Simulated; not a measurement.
A trial form of Ta5AlB2

Theory: DFT PBE, scalar-relativistic, plane waves, PAW. Cutoff 420 eV, Gaussian smearing, Γ-centred meshes. Cell and atoms relax first on a coarse mesh, the cell is then made exact in the group found at 0.06 to 0.08 Å, and last on a converged mesh; the steps can't lower the symmetry of their start. No spin polarisation.

Recipe of this trial structure of Ta5AlB2: random cell by space group and Wyckoff sites (P4/mmm, No. 123). The dimensions are guesses.

```cif
data_structure
_symmetry_space_group_name_H-M 'P 1'
_symmetry_Int_Tables_number 1
_cell_length_a 4.2965
_cell_length_b 4.2965
_cell_length_c 7.3720
_cell_angle_alpha 90.000
_cell_angle_beta 90.000
_cell_angle_gamma 90.000
_cell_volume 136.08
loop_
_atom_site_label
_atom_site_type_symbol
_atom_site_fract_x
_atom_site_fract_y
_atom_site_fract_z
_atom_site_occupancy
Ta1 Ta 0.00000 0.50000 0.31240 1
Ta2 Ta 0.50000 0.00000 0.31240 1
Ta3 Ta 0.00000 0.50000 0.68760 1
Ta4 Ta 0.50000 0.00000 0.68760 1
Ta5 Ta 0.50000 0.50000 0.50000 1
Al1 Al 0.50000 0.50000 0.00000 1
B1 B 0.00000 0.00000 0.50000 1
B2 B 0.00000 0.00000 0.00000 1
```

Energies over the elements count from the elements' standard structures at the same level, with no fitted energy shifts.

**Question.** What does it relax into?

**Answer.** The symmetry stays P4/mmm (No. 123). The volume per atom shrinks by 12.0 %, from 17.0 to 15.0 Å³. The shortest distance goes from 2.55 Å (Ta–B and Ta–Ta) to 2.70 Å (Al–B, Ta–B and Ta–Ta). The ratio c/a of the conventional cell changes by a factor of 1.25. Conventional cell: a = 3.819 Å, c = 8.206 Å. Ta on a site of symmetry 2mm has 4 Ta at 2.70 Å, 2 Al at 2.73 Å, 4 B at 2.73–2.88 Å and 2 Ta at 2.88 Å; Ta on a site of symmetry 4/mmm has 4 B at 2.70 Å and 8 Ta at 2.88 Å; around Al lie 4 B at 2.70 Å and 8 Ta at 2.73 Å; around B on its first site lie 4 Ta at 2.70 Å and 8 Ta at 2.88 Å; B on its second site is surrounded by 4 Al at 2.70 Å and 8 Ta at 2.73 Å.

```xyz
8
Lattice="3.8193 0.0000 0.0000 0.0000 3.8193 0.0000 0.0000 0.0000 8.2058" Properties=species:S:1:pos:R:3 pbc="T T T"
Ta    0.0000    1.9097    1.9504
Ta    1.9097    0.0000    1.9504
Ta    0.0000    1.9097    6.2553
Ta    1.9097    0.0000    6.2553
Ta    1.9097    1.9097    4.1029
Al    1.9097    1.9097    0.0000
B     0.0000    0.0000    4.1029
B     0.0000    0.0000    0.0000
```

**Question.** Give its energy and gap.

**Answer.**

| Quantity | Value |
| --- | --- |
| Formation energy | +0.27 eV/atom |
| Gap on the 8×8×4 mesh of the 8-atom cell | 0 eV (a metal) |

The separate elements lie lower, so it is unstable against them.

The last run used Gaussian smearing of 0.10 eV. These runs have no spin–orbit coupling, which can matter for Ta. Symmetry constrained the relaxation, so the result can be a saddle point. Another cell of the same search, in I4/mmm, lies 294 meV/atom lower, so this cell isn't the stable form at this level.

Time and hardware: 3 of the runs behind this (PBE cell relaxation; inputs of 8 atoms) took 31 s to 1.7 min of wall time each, on one thread of Intel Xeon 6975P-C (Granite Rapids). Launch command: `dft run input.yaml --threads 1 --pin off --max-ram 2560MiB --backend cpu --events-out ev --progress --plain --runs-dir out`. The hosts were shared with other jobs. The program was a development build.
